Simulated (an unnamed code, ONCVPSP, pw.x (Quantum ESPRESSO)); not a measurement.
# Li: does the ONCV potential hold in the solid?

| Quantity | Value |
| --- | --- |
| Element | lithium |
| Generator | ONCVPSP 4.0.1 |
| Type | optimised norm-conserving Vanderbilt (ONCV) |
| Functional | PBEsol |
| Relativity | scalar-relativistic |
| Frozen core | none |
| Valence charge | 3 |
| Reference configuration | 1s2 2s1 |
| Partial waves | 1s+2s: rc 1.25 bohr, ncon 3, nbas 8, qcut 8.7 1/bohr, 2 projectors; p scattering state at 0.4 Ha: rc 1.30 bohr, ncon 3, nbas 8, qcut 6.8 1/bohr, 2 projectors, debl 1.7 Ha; d scattering state at 0.24 Ha: rc 1.20 bohr, ncon 3, nbas 7, qcut 7.8 1/bohr, 2 projectors, debl 1.9 Ha |
| Local potential | polynomial inside 0.95 bohr (lpopt 5, dvloc0 3 Ha) |
| Core correction | none |

Atomic tests: cutoffs needed: 29 Ha and 33 Ha (the cutoffs (Ha) at which the residual kinetic energy of the hardest occupied pseudo-wave falls to 1 and 0.1 mHa per electron); ghost test: no bound ghost flagged; no localised positive-energy state flagged; largest excitation error: +1412 meV (all-electron minus pseudo) for 1s1 2s1, out of 4 test configurations.

Crystal test: fcc Li in pw.x 7.5, no spin, 13³ k-points, Fermi–Dirac smearing 0.01 Ry, cutoffs 80/320 Ry. The lattice is a test structure that the element need not adopt, and mesh and smearing are coarse.

pw.x input:

```
&control
  calculation='scf', prefix='x', pseudo_dir='./', outdir='./tmp', tstress=.true., disk_io='low'
/
&system
  ibrav=0, nat=1, ntyp=1, ecutwfc=80, ecutrho=320, nbnd=8,
  occupations='smearing', smearing='fd', degauss=0.01
/
&electrons
  conv_thr=1e-09, mixing_beta=0.4, electron_maxstep=70
/
ATOMIC_SPECIES
Li 1.0 Li.UPF
CELL_PARAMETERS angstrom
  0.00000000 2.16607742 2.16607742
  2.16607742 0.00000000 2.16607742
  2.16607742 2.16607742 0.00000000
ATOMIC_POSITIONS crystal
Li 0.0000 0.0000 0.0000
K_POINTS automatic
13 13 13 0 0 0
```

```bash
pw.x < Li.scf.in > Li.scf.out
```

How does the run end?

It converges; the pressure is -0.04 GPa against -0.05 GPa from all-electron LAPW.  The log shows:

```
Message from routine setup:
     using ibrav=0 with symmetry is DISCOURAGED, use correct ibrav instead
     lattice parameter (alat)  =       5.7888  a.u.
     unit-cell volume          =     137.1666 (a.u.)^3
     number of electrons       =         3.00
     number of Kohn-Sham states=            8
     kinetic-energy cutoff     =      80.0000  Ry
     charge density cutoff     =     320.0000  Ry
     scf convergence threshold =      1.0E-09
     Exchange-correlation= PBESOL
     number of k points=    84  Fermi-Dirac smearing, width (Ry)=  0.0100
     iteration #  1     ecut=    80.00 Ry     beta= 0.40
     total energy              =     -14.36849961 Ry
     estimated scf accuracy    <       0.00033050 Ry
     iteration #  2     ecut=    80.00 Ry     beta= 0.40
     total energy              =     -14.36845072 Ry
     estimated scf accuracy    <       0.00010478 Ry
     iteration #  3     ecut=    80.00 Ry     beta= 0.40
     total energy              =     -14.36845732 Ry
     estimated scf accuracy    <       0.00000097 Ry
     iteration #  4     ecut=    80.00 Ry     beta= 0.40
     total energy              =     -14.36845738 Ry
     estimated scf accuracy    <          6.5E-09 Ry
     iteration #  5     ecut=    80.00 Ry     beta= 0.40
     the Fermi energy is     0.9342 ev
!    total energy              =     -14.36845738 Ry
     estimated scf accuracy    <          6.4E-10 Ry
     smearing contrib. (-TS)   =      -0.00228589 Ry
     The total energy is F=E-TS. E is the sum of the following terms:
     one-electron contribution =      -9.69789214 Ry
     hartree contribution      =       3.64333839 Ry
     xc contribution           =      -3.27120679 Ry
     ewald contribution        =      -5.04041096 Ry
     convergence has been achieved in   5 iterations
          total   stress  (Ry/bohr**3)                   (kbar)     P=       -0.45
```

Run time: one of the runs behind this, made with ONCVPSP, took 4.9 s of wall time on one thread (processor not recorded). Launch command: `oncvpsp.x < Li.dat > Li.out`.
